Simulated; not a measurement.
## TiBrF3, before and after

The guess for TiBrF3 was proposed by analogy with related compounds (I4mm, No. 107). Its size is a guess.

start.cif

```cif
data_structure
_symmetry_space_group_name_H-M 'I4mm'
_symmetry_Int_Tables_number 107
_cell_length_a 3.8000
_cell_length_b 3.8000
_cell_length_c 11.0000
_cell_angle_alpha 90.000
_cell_angle_beta 90.000
_cell_angle_gamma 90.000
_cell_volume 158.84
loop_
_atom_site_label
_atom_site_type_symbol
_atom_site_symmetry_multiplicity
_atom_site_Wyckoff_symbol
_atom_site_fract_x
_atom_site_fract_y
_atom_site_fract_z
_atom_site_occupancy
Ti1 Ti 2 a 0.00000 0.00000 0.00000 1
Br1 Br 2 a 0.00000 0.00000 0.22000 1
F1 F 2 a 0.50000 0.50000 0.34000 1
F2 F 4 b 0.50000 0.00000 0.00000 1
```

These are results of DFT PBE, scalar-relativistic, plane waves, PAW, not measurements. Cutoff 420 eV, Gaussian smearing, Γ-centred meshes. Cell and atoms relax first on a coarse mesh, the cell is then made exact in the group found at 0.06 to 0.08 Å, and last on a converged mesh; the steps can't lower the symmetry of their start. Collinear spin, starting moments Ti 1.0 μB; the moments died out early, so the last step has no spin.

end.cif

```cif
data_structure
_symmetry_space_group_name_H-M 'I4mm'
_symmetry_Int_Tables_number 107
_cell_length_a 3.9283
_cell_length_b 3.9283
_cell_length_c 14.1429
_cell_angle_alpha 90.000
_cell_angle_beta 90.000
_cell_angle_gamma 90.000
_cell_volume 218.24
loop_
_atom_site_label
_atom_site_type_symbol
_atom_site_symmetry_multiplicity
_atom_site_Wyckoff_symbol
_atom_site_fract_x
_atom_site_fract_y
_atom_site_fract_z
_atom_site_occupancy
Ti1 Ti 2 a 0.00000 0.00000 0.00450 1
Br1 Br 2 a 0.00000 0.00000 0.17399 1
F1 F 2 a 0.50000 0.50000 0.37802 1
F2 F 4 b 0.50000 0.00000 0.00174 1
```

The symmetry stays I4mm (No. 107). The volume per atom grows by 37.4 %, from 15.9 to 21.8 Å³. The shortest distance goes from 1.76 Å (Ti–F) to 1.79 Å (Ti–F). The ratio c/a of the conventional cell changes by a factor of 1.24.

```
Volume per atom                             : 21.8 Å³
Density                                     : 2.8 g/cm³
Formation energy                            : −2.772 eV/atom
Gap on the 10×10×10 mesh of the 5-atom cell : 0.86 eV
```

Formation energies are uncorrected and refer to the elements' standard structures at the same level (F₂ as a molecule). The references include crystalline Br.

The last run used Gaussian smearing of 0.02 eV. No dispersion correction is applied, so the spacing and binding between layers, chains or molecules are poorly described. Kohn–Sham gaps at this level usually fall short of measured ones. The reference form of Br is held partly by dispersion forces, which this level lacks. Symmetry constrained the relaxation, so the result can be a saddle point. Another cell of the same search, in P1, lies 30 meV/atom lower, so this cell isn't the stable form at this level.

Time and hardware: 3 of the runs behind this (PBE cell relaxation; inputs of 5 atoms) took 81 s to 7.6 min of wall time each, on one thread of Arm Neoverse V2. Launch command: `dft run input.yaml --threads 1 --pin off --max-ram 2560MiB --backend cpu --events-out ev --progress --plain --runs-dir out`. The hosts were shared, and the program was a development build.
